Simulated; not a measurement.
**Ti (triangular sheet): a single-point run**

Aim: a sound single-point run of Ti (triangular sheet).

Method: DFT, PBE, all-electron LAPW, scalar-relativistic.

## (1) The starting structure

The structure is hexagonal, space group P6/mmm (No. 191). Conventional cell: a = 2.665 Å, b = 2.665 Å, c = 16.000 Å, α = 90.00°, β = 90.00°, γ = 120.00°. Around Ti (site symmetry 6/mmm) lie 6 Ti at 2.67 Å.

Coordinates:

```
Ti
1.0
     2.66549    0.00000    0.00000
    -1.33275    2.30839    0.00000
     0.00000    0.00000   16.00000
Ti
1
Cartesian
  0.0000 0.0000 8.0000
```

## (2) The calculation

Contents of input.yaml:

```yaml
crystal:
  lattice:
    - [2.6654937221, 0.0, 0.0]
    - [-1.3327468611, 2.308385277, 0.0]
    - [0.0, 0.0, 16.0]
  atoms:
    - { symbol: Ti, position: [0.0, 0.0, 0.5] }
kpoints:
  mp_grid: { grid: [15, 15, 1] }
  band_path:
    path:
      - [0.0, 0.0, 0.0]
      - [0.5, 0.0, 0.0]
      - [0.3333333333, 0.3333333333, 0.0]
      - [0.0, 0.0, 0.0]
      - [0.0, 0.0, 0.5]
      - [0.5, 0.0, 0.5]
      - [0.3333333333, 0.3333333333, 0.5]
      - [0.0, 0.0, 0.5]
      - [0.5, 0.0, 0.5]
    npoints: 8
scf:
  occupations: { method: fixed }
  max_iter: 50
hamiltonian:
  xc: pbe
  pseudopotentials: { kind: all_electron, lapw: { basis_error: 0.001 } }
output:
  forces: true
  stress: true
  eigenvalues: true
efield:
  axis: 3
  amplitude: 0.1
  dipole_correction: true
```

Command:

```console
dft run input.yaml --threads 2 --pin off --max-ram 4096MiB --backend cpu --events-out ev --progress --plain --runs-dir out
```

**Question.** How will this run end, and is anything wrong with its input?

This run ends as converged, with warnings (band overlap at count, metallic iterate). That alone doesn't make the input a sound one.

Look at the input: scf.occupations.method is fixed; scf.occupations.width is missing. The risk: fixed occupations where they can't hold. The run converged, but that does not make its result sound.

Run again and compare: set scf.occupations.method to fermi_dirac and scf.occupations.width to 0.03.

Run times: of two timed runs behind this, the shorter needed 7 s of wall time and the longer 7.3 s, on 2 threads of Arm Neoverse V1. The hosts were shared, so the times are rough. The program was a development build.
